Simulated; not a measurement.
Method: DFT PBE, scalar-relativistic, plane waves, PAW. Settings: cutoff 420 eV, Γ-centred meshes spaced at most about 0.3 Å⁻¹, and about 0.25 Å⁻¹ or finer for metals (2π included), Gaussian smearing. No spin polarisation.

Temperature and zero-point effects are left out.

Two relaxed structures of Ge4BC3:

1.

```yaml
crystal:
  lattice:
    - [3.26788, 0.00000, 0.00000]
    - [-1.63394, 2.83007, 0.00000]
    - [0.00000, 0.00000, 10.97744]
  atoms:
    - { symbol: Ge, position: [0.00000, 0.00000, 0.50509] }
    - { symbol: Ge, position: [0.66667, 0.33333, 0.74800] }
    - { symbol: Ge, position: [0.00000, 0.00000, 0.99347] }
    - { symbol: Ge, position: [0.33333, 0.66667, 0.26246] }
    - { symbol: B, position: [0.00000, 0.00000, 0.18174] }
    - { symbol: C, position: [0.00000, 0.00000, 0.68615] }
    - { symbol: C, position: [0.66667, 0.33333, 0.92925] }
    - { symbol: C, position: [0.33333, 0.66667, 0.44382] }
```

2.

```yaml
crystal:
  lattice:
    - [6.55106, 0.00000, 0.00000]
    - [0.00000, 5.70859, 0.00000]
    - [0.00000, 0.00000, 5.45577]
  atoms:
    - { symbol: Ge, position: [0.75280, 0.33594, 0.36993] }
    - { symbol: Ge, position: [0.24720, 0.33594, 0.36993] }
    - { symbol: Ge, position: [0.50000, 0.16347, 0.87838] }
    - { symbol: Ge, position: [0.00000, 0.17376, 0.87141] }
    - { symbol: Ge, position: [0.00000, 0.83653, 0.37838] }
    - { symbol: Ge, position: [0.50000, 0.82624, 0.37141] }
    - { symbol: Ge, position: [0.25280, 0.66406, 0.86993] }
    - { symbol: Ge, position: [0.74720, 0.66406, 0.86993] }
    - { symbol: B, position: [0.50000, 0.16389, 0.50328] }
    - { symbol: B, position: [0.00000, 0.83612, 0.00328] }
    - { symbol: C, position: [0.50000, 0.82867, 0.00276] }
    - { symbol: C, position: [0.75047, 0.33653, 0.00215] }
    - { symbol: C, position: [0.24953, 0.33653, 0.00215] }
    - { symbol: C, position: [0.00000, 0.17133, 0.50276] }
    - { symbol: C, position: [0.74953, 0.66347, 0.50215] }
    - { symbol: C, position: [0.25047, 0.66347, 0.50215] }
```

Question: Which is lower in energy, and by how much?

Answer: Cell 1 is lower, by 33 meV/atom. Cell 1 has space group P3m1 (No. 156), 12.7 Å³/atom and no gap on its mesh; cell 2 has space group Pmn2_1 (No. 31), 12.8 Å³/atom and no gap. The shortest distance is 1.99 Å (Ge–C) in cell 1 and 2.00 Å (Ge–C) in cell 2. Even the lower one lies +0.48 eV/atom against the reference forms of the elements (uncorrected), so neither is stable at this level. In cell 1, Ge on its first site has 4 C at 1.99–2.00 Å; B has 4 Ge at 2.07–2.08 Å; C on its first site has 4 Ge at 1.99–2.01 Å; 5 more sites not described. In cell 2, Ge on a site of symmetry 1 is surrounded by 3 C at 2.00–2.01 Å and 1 B at 2.06 Å; around B lie 4 Ge at 2.05–2.06 Å; around C on a site of symmetry m lie 4 Ge at 2.01–2.03 Å; 3 more sites not described. Both come from invented guesses. The lowest form computed isn't among them: it has space group P6/mmm (No. 191), 14.3 Å³/atom and lies 67 meV/atom below the best shown.

In P3m1 an odd number of electrons in the primitive cell allows no gap without spin; a larger cell or a magnetic state could open one. Cells relaxed within their symmetry can be saddle points. Some types were kept out of the candidates beforehand, so the set may lack a known form.
